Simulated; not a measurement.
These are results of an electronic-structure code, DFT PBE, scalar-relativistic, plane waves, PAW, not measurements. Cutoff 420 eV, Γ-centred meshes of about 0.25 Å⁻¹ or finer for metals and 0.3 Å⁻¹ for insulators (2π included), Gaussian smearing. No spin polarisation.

Structures of GaBi2Sb3S, relaxed with PBE:

A. Space group P4mm (No. 99), tetragonal, a = 4.384 Å, c = 11.253 Å. Ga has 1 Bi at 2.98 Å and 4 Sb at 2.98 Å; Sb on a site of symmetry 2mm has 2 Ga at 2.98 Å and 4 Sb at 3.10 Å; Bi on its first site has 1 Ga at 2.98 Å, 4 S at 3.10 Å and 1 Sb at 3.14 Å; around S lie 1 Bi at 2.68 Å and 4 Bi at 3.10 Å; 2 more sites not described.

B. Space group Amm2 (No. 38), orthorhombic, a = 4.225 Å, b = 9.133 Å, c = 11.641 Å. Ga has 1 S at 2.26 Å and 2 Sb at 2.62 Å; Sb on a site of symmetry mm2 has 2 Sb at 3.28 Å and 4 Bi at 3.30 Å; Bi is surrounded by 2 Sb at 3.09 Å, 2 S at 3.12 Å and 2 Sb at 3.30 Å; around S lie 1 Ga at 2.26 Å, 4 Bi at 3.12 Å and 2 Sb at 3.35 Å; 1 more site not described.

With PBE the energies per atom relative to A are: B +11 meV.

Task: Does r2SCAN, as single points on these cells at 500 eV, keep the order?

Result: The order changes from A < B to B < A.

| cell | group | coarse PBE screen (meV/atom, to 10) | PBE, fine mesh (meV/atom) | r2SCAN at the PBE cell (meV/atom) | r2SCAN pressure (GPa) | gap PBE (eV) | gap r2SCAN (eV) |
| --- | --- | --- | --- | --- | --- | --- | --- |
| A | P4mm | 0 | 0 | 0 | -1.0 | 0.00 | 0.00 |
| B | Amm2 | 30 | 11 | -14 | -1.0 | 0.00 | 0.00 |

Energies count from A, gaps are read on the mesh, and pressure is positive in compression.

Even the lowest cell shown lies +0.11 eV/atom against the elements' standard structures at this level. The k mesh leaves some 4 meV/atom of noise in the energy of each metallic cell. Weakly bound directions are ill-defined at this level, which has no dispersion term (P4mm), and this can change margins and order among such cells. These runs have no spin–orbit coupling, which can matter for Bi and Sb. A has imaginary phonons (to 78i cm⁻¹ on its k mesh, which matters in a metal), so it may be a saddle point. Other cells relaxed within their symmetry can be saddle points.

Wall times, where recorded: r2SCAN single point (2 runs, 7 atoms), 89 s to 1.7 min each on one thread; PBE cell relaxation (2 runs, 7 atoms), 5.6 to 7.9 min each on one thread; PBE phonon run, 29 min on 3 threads. They ran on Arm Neoverse V1. Launch command of the longest: `dft run input.yaml --threads 3 --pin off --max-ram 7680MiB --backend cpu --events-out ev --progress --plain --runs-dir out`. Each time covers all that its run computed. The hosts were shared with other jobs. The program was a development build.
